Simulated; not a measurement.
**YbSn3 (AuCu3-type structure)**

Computed with an electronic-structure code (plane waves, PAW, 500 eV cutoff): r²SCAN, scalar-relativistic, no spin polarisation, 8×8×8 k-mesh, Gaussian smearing of 0.05 eV. The datasets are the program's generated set soft_2.

```yaml
crystal:
  lattice:
    - [4.68349, 0.00000, 0.00000]
    - [0.00000, 4.68349, 0.00000]
    - [0.00000, 0.00000, 4.68349]
  atoms:
    - { symbol: Yb, position: [0.00000, 0.00000, 0.00000] }
    - { symbol: Sn, position: [0.00000, 0.50000, 0.50000] }
    - { symbol: Sn, position: [0.50000, 0.50000, 0.00000] }
    - { symbol: Sn, position: [0.50000, 0.00000, 0.50000] }
```

The compound is reported in the structure type of the start.

The cell has space group Pm-3m (read at 0.01 Å). In it the stress is 0.00, 0.00, 0.00, 0.00, 0.00, 0.00 GPa and the largest force component 0.000 eV/Å. Each change below starts from this cell, without further relaxation. Stress is in GPa, positive in compression, in the order xx, yy, zz, yz, xz, xy; energies are counted from the cell above and are free energies with the smearing's entropy, which match forces and stress in a metal.

Q: What stress follows from an engineering strain of -2 % in yz, atoms carried along?

A: -0.02, 0.04, 0.04, 0.64, 0.00, 0.00 GPa; the energy changes by 4.1 meV per cell.
The change of the stress over the strain gives a clamped-atom stiffness of about 32 GPa for this component.
In a harmonic crystal the energy would rise by V(½Cε² − σ₀ε), with σ₀ the stress of the unstrained cell, = 4.1 meV, which matches.

Q: All atoms and the cell are disturbed at random:
```xyz
4
Lattice="4.6327 -0.0080 0.0604 -0.0080 4.7566 -0.0425 0.0604 -0.0425 4.7068" Properties=species:S:1:pos:R:3 pbc="T T T"
Yb    0.0533   -0.0654    0.0691
Sn    0.1812    2.4062    2.5190
Sn    2.4153    2.3182   -0.1157
Sn    2.0352    0.0471    2.2523
```
Give the energy change, the stress and the forces.

A: 383.6 meV per cell; stress 2.60, 1.11, 2.47, 0.46, 0.27, 0.36 GPa.
| atom | Fx (eV/Å) | Fy | Fz |
| --- | --- | --- | --- |
| Yb1 | -0.847 | 0.181 | -0.170 |
| Sn2 | -0.451 | -0.256 | -0.544 |
| Sn3 | -0.125 | 0.028 | 0.158 |
| Sn4 | 1.424 | 0.047 | 0.556 |

1 move too small to change the energy by 0.15 meV is left out.

Without a U the 4f levels of Yb lie too near the Fermi level, so their share of the states there, and what hangs on it, is overstated. Scalar-relativistic only: spin–orbit splittings of the heavy atoms' levels are missing. Spin polarisation wasn't allowed in this run, so with an open shell this may not be the ground state.

The yz shear stiffness of about 32 GPa is more than a clamped-atom value. Every atom in this structure sits on an inversion centre, which a homogeneous strain preserves, so no internal relaxation can soften the response. The small normal stresses that accompany the shear are of second order in the strain and mark the onset of anharmonicity.

The random distortion goes well beyond that regime. Its cell is slightly larger than the starting one, yet all three normal stresses are compressive, so the atomic displacements rather than the volume must cause the pressure. Sn4 has moved towards Yb1 and Sn2, and the force of 1.424 eV/Å along x drives it back, while Yb1 is pushed the opposite way. This suggests that short-range repulsion in the shortened Yb–Sn and Sn–Sn contacts outweighs the weaker pull of the lengthened ones. The positive shear stiffness supports resistance to this one uniform distortion, but not full mechanical stability, which also depends on the tetragonal shear and the bulk response.

Run times: 3 timed runs behind this (r2SCAN single point; inputs of 4 atoms) took 24 s to 1.8 min of wall time each, on 4 threads of Arm Neoverse V1. Launch command: `dft run input.yaml --threads 4 --pin off --max-ram 7168MiB --backend cpu --events-out ev --progress --plain --runs-dir out`. The hosts were shared with other jobs. The program was a development build.
